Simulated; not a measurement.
The calculation used an electronic-structure code, DFT PBE, scalar-relativistic, plane waves, PAW. All cells share a 420 eV cutoff and Γ-centred k meshes spaced about 0.3 Å⁻¹ or finer (0.25 for metals, 2π included). No spin polarisation.

Temperature and zero-point effects are left out.

Two relaxed structures of Ag3Sb2:

A.

```xyz
5
Lattice="4.2053 0.0000 0.0000 0.0000 4.2053 0.0000 0.0000 0.0000 6.6951" Properties=species:S:1:pos:R:3 pbc="T T T"
Ag    2.1027    0.0000    6.5801
Ag    0.0000    2.1027    6.5801
Ag    0.0000    0.0000    1.9173
Sb    0.0000    0.0000    4.6887
Sb    2.1027    2.1027    2.1268
```

B.

```xyz
5
Lattice="-1.8975 1.8975 7.5656 1.8975 -1.8975 7.5656 1.8975 1.8975 -7.5656" Properties=species:S:1:pos:R:3 pbc="T T T"
Ag    0.0000    0.0000   12.1001
Ag    0.0000    0.0000    3.0310
Ag    0.0000    0.0000    0.0000
Sb    0.0000    0.0000    9.1745
Sb    0.0000    0.0000    5.9566
```

**Question.** Which would you expect to be lower, and how large is the difference?

**Answer.** B is lower, by 6 meV/atom. A has space group P4mm (No. 99), 23.7 Å³/atom and no gap on its mesh; B has space group I4/mmm (No. 139), 21.8 Å³/atom and no gap. Counting Sb atoms around Ag (those within 1.25 times the shortest such distance or 1.15 times the sum of covalent radii; a slash parts the counts of unlike sites), A has Ag 4/5 and B has Ag 5/8. The denser one is the lower, and pressure would at first widen the difference. Even the lower one lies +0.11 eV/atom against the reference forms of the elements (uncorrected), so neither is stable at this level. Both come from trial cells of a structure search, whose lowest cell (C2/m, 24.0 Å³/atom) lies 18 meV/atom below the lower of the two.

The k mesh leaves some 4 meV/atom of noise in the energy of each metallic cell. These runs have no spin–orbit coupling, which can matter for Sb. Cells relaxed within their symmetry can be saddle points. Some types were kept out of the candidates beforehand, so the set may lack a known form.

Timing: 3 of the runs behind this (PBE cell relaxation; inputs of 5 atoms) took 4.1 to 18 min of wall time each, on 1 to 4 threads of Arm Neoverse N1. Launch command of the longest: `dft run input.yaml --threads 4 --pin off --max-ram 10240MiB --backend cpu --events-out ev --progress --plain --runs-dir out`. The hosts were shared with other jobs. The program was a development build.
